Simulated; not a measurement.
Theory: DFT PBE, scalar-relativistic, plane waves, PAW. All cells share a 420 eV cutoff and Γ-centred k meshes spaced at most about 0.3 Å⁻¹ (about 0.25 or finer for metals, 2π included). No spin polarisation.

Each guess is relaxed in cell and atoms at zero pressure, on a coarse mesh first where it starts far from rest and then on a converged one. The steps can't lower the symmetry of the start, but it can rise. Energies are static (0 K, no zero-point motion).

Two unrelaxed guesses for TaSb4Au:

A.

Space group P6/mmm (No. 191). a = 5.857 Å, b = 5.857 Å, c = 8.108 Å, α = 90.00°, β = 90.00°, γ = 120.00°
```json
{"atom": "Ta", "site": "1a", "symmetry": "6/mmm", "x": "0.0000", "y": "0.0000", "z": "0.0000"}
{"atom": "Sb", "site": "2d", "symmetry": "-6m2", "x": "0.3333", "y": "0.6667", "z": "0.5000"}
{"atom": "Sb", "site": "2e", "symmetry": "6mm", "x": "0.0000", "y": "0.0000", "z": "0.7590"}
{"atom": "Au", "site": "1b", "symmetry": "6/mmm", "x": "0.0000", "y": "0.0000", "z": "0.5000"}
```

B.

Space group P4/mmm (No. 123). a = 4.313 Å, b = 4.313 Å, c = 7.479 Å, α = 90.00°, β = 90.00°, γ = 90.00°
```csv
atom,site,symmetry,x,y,z
Ta,1a,4/mmm,0.0000,0.0000,0.0000
Sb,2g,4mm,0.0000,0.0000,0.7186
Sb,2f,mmm.,0.5000,0.0000,0.0000
Au,1d,4/mmm,0.5000,0.5000,0.5000
```

**Question.** Do they relax into the same structure? If not, which is lower?

**Answer.** No. B ends lower, by 0.59 eV/atom. A: P6/mmm at 40.2 Å³/atom → P6/mmm at 42.1 Å³/atom; B: P4/mmm at 23.2 Å³/atom → P4/mmm at 37.8 Å³/atom. Counting Sb atoms around Au and Ta (those within 1.25 times the shortest such distance or 1.15 times the sum of covalent radii; a plus sign parts nearer from farther groups; the shortest distance is added where it is long for a bond), the end of A has Ta 2, Au 2+6 and the end of B has Ta 6, Au 8+8 from 4.0 Å. The end of A holds Sb–Sb nets (shortest 3.05 Å); the end of B holds Sb–Sb pairs (shortest 2.79 Å). End of A. Conventional cell: a = 5.286 Å, c = 10.443 Å. Ta has 2 Sb at 2.58 Å; Sb on a site of symmetry -6m2 has 3 Au at 3.05 Å and 3 Sb at 3.05 Å; Au has 2 Sb at 2.64 Å and 6 Sb at 3.05 Å; 1 more site not described. End of B. Conventional cell: a = 5.236 Å, c = 8.272 Å. Ta has 6 Sb at 2.62–2.74 Å; around Sb on a site of symmetry 4mm lie 1 Ta at 2.74 Å, 1 Sb at 2.79 Å, 4 Sb at 3.79 Å and 4 Au at 3.96 Å; Au is surrounded by 8 Sb at 3.96 Å (long contacts); 1 more site not described.

Ends held by symmetry can be saddle points. Neither end is the lowest form computed: that has space group I422 (No. 97) and lies 0.77 eV/atom below the better end. Even the lowest of the cells shown lies +0.81 eV/atom against the elements. Spin–orbit coupling, which can matter for Au, Sb and Ta, is left out. Some types were kept out of the candidates beforehand, so the set may lack a known form.
